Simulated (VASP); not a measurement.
Crystal: MgZn2O3.

```
Mg Zn O
1.0
     2.28178    1.31738    4.39078
    -2.28178    1.31738    4.39078
     0.00000   -2.63477    4.39078
Mg Zn O
1 2 3
Cartesian
  0.0000 0.0000 6.5862
  0.0000 0.0000 2.1299
  0.0000 0.0000 11.0424
  -0.7115 1.3174 4.3908
  -0.7851 -1.2749 4.3908
  1.4967 -0.0425 4.3908
```

The cell was built by a generator and needn't be a form met in nature.

```yaml
Program: VASP 6.6.1
Task: relaxation of cell and atoms
Functional: PBE
Potentials_or_basis: VASP PAW PBE potentials, release 64 (Mg, Zn, O)
Cutoff: 520 eV
k_mesh: 4 × 4 × 4
Occupations: gaussian, width 0.15 eV
Spin: no spin polarisation
```

At the start: pressure -7.8 GPa; volume 13.20 Å³/atom.

Task: Where does the relaxation end?

Result: Over 14 steps the energy falls by 1981.0 meV/atom and the volume is 10.07 Å³/atom (-23.7 %); space group R32 (No. 155, to 0.05 Å).

The path:
| step | energy change (eV) | largest force (eV/Å) | pressure (GPa) | volume (Å³) |
| --- | --- | --- | --- | --- |
| 1 | 0.0000 | 0.4148 | -7.83 | 79.19 |
| 2 | -4.9076 | 0.4668 | -11.15 | 71.01 |
| 3 | -11.5910 | 0.4229 | 6.07 | 58.15 |
| 4 | -11.4310 | 0.5717 | 21.33 | 54.77 |
| 5 | -11.6668 | 0.4034 | 12.06 | 56.75 |
| 6 | -11.7391 | 0.2170 | -6.20 | 63.45 |
| 7 | -11.8563 | 0.3073 | 1.28 | 60.44 |
| 8 | -11.8753 | 0.1776 | -1.12 | 61.27 |
| 9 | -11.8757 | 0.1842 | -1.59 | 61.19 |
| 10 | -11.8755 | 0.1846 | -0.38 | 61.11 |
| 11 | -11.8756 | 0.1847 | -0.91 | 61.15 |
| 12 | -11.8756 | 0.1842 | -1.30 | 61.17 |
| 13 | -11.8853 | 0.0890 | -0.06 | 60.63 |
| 14 | -11.8859 | 0.0526 | 0.35 | 60.41 |

Final structure:
```
Mg Zn O
1.0
     2.53999    1.46646    2.70294
    -2.53999    1.46646    2.70294
     0.00000   -2.93292    2.70294
Mg Zn O
1 2 3
Cartesian
  0.0000 0.0000 4.0544
  0.0000 0.0000 1.3257
  0.0000 0.0000 6.7832
  -0.8103 1.4665 2.7029
  -0.8648 -1.4350 2.7029
  -0.8648 1.4350 5.4059
```

Caveat: the volume moved by over 15 % at a fixed basis, so the end points are rough.

Time and hardware: the PBE cell relaxation behind this (6 atoms in its input) needed 1.7 min on one MPI rank of Intel Xeon 6975P-C (Granite Rapids). Command: `mpirun -np 1 vasp_std > vasp.out`. The host was shared with other jobs.
